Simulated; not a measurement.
# CsAlH8N4 — Al-27 NMR of the central transition

Cell: an entry of the Crystallography Open Database (COD) whose atoms were relaxed with PBE, the cell held.

Space group P4/n:1 (No. 85); a = 7.5790, c = 5.3750 Å.

| site | Wyckoff | site symmetry | x | y | z |
| --- | --- | --- | --- | --- | --- |
| Cs | 2c | 4.. | 0.5000 | 0.0000 | 0.2458 |
| Al | 2a | -4.. | 0.0000 | 0.0000 | 0.0000 |
| H5 | 8g | 1 | 0.2227 | 0.3408 | 0.1959 |
| H13 | 8g | 1 | 0.3221 | 0.4764 | 0.3931 |
| N | 8g | 1 | 0.3323 | 0.4162 | 0.2240 |

One atom of each set is listed.

All values are calculated (DFT, HSE06, plane waves and PAW, scalar-relativistic, 420 eV cutoff, Γ-centred 2×2×3 k-points, Fermi–Dirac smearing 0.02 eV), not measured.

Al-27 has I = 5/2 and Q = 146.6 mb (Pyykkö 2018); at 16.4 T its Larmor frequency is ν₀ = 182.1 MHz. Only the quadrupole interaction is simulated: positions count from each site's isotropic chemical shift, and J coupling is left out, as are shift anisotropy and dipolar coupling, which fast spinning averages.

(1) What does the Al-27 spectrum (fast magic-angle spinning) show for each site?

Results:

(1) 

```csv
site,first shell,C_Q (MHz),η,P_Q (MHz),δ_QIS (ppm),breadth (kHz)
Al,4 N at 1.86 Å,-3.44,0.00,3.44,-2.14,0.836
```

δ_QIS = −(ν_Q²/30ν₀²)[I(I+1) − 3/4](1 + η²/3) × 10⁶ ppm with ν_Q = 3|C_Q|/[2I(2I−1)]; it falls as 1/B₀² in ppm, and the breadth as 1/B₀ in kHz.

An axis of threefold or higher order runs through Al, so V_zz lies along it and η is zero.

The largest force is 0.4 eV/Å, so the atoms aren't at the calculated equilibrium and relaxing them would move these values. The entry's hydrogen positions were far off; the other atoms hardly move on relaxation.

Timing: the run behind this (28 atoms in its input) needed 3.6 min on one thread of Arm Neoverse V1. Launch command: `dft run input.yaml --threads 1 --pin off --max-ram 3072MiB --backend cpu --events-out ev --progress --plain --runs-dir out`. The host was shared, so the time is rough. The program was a development build.
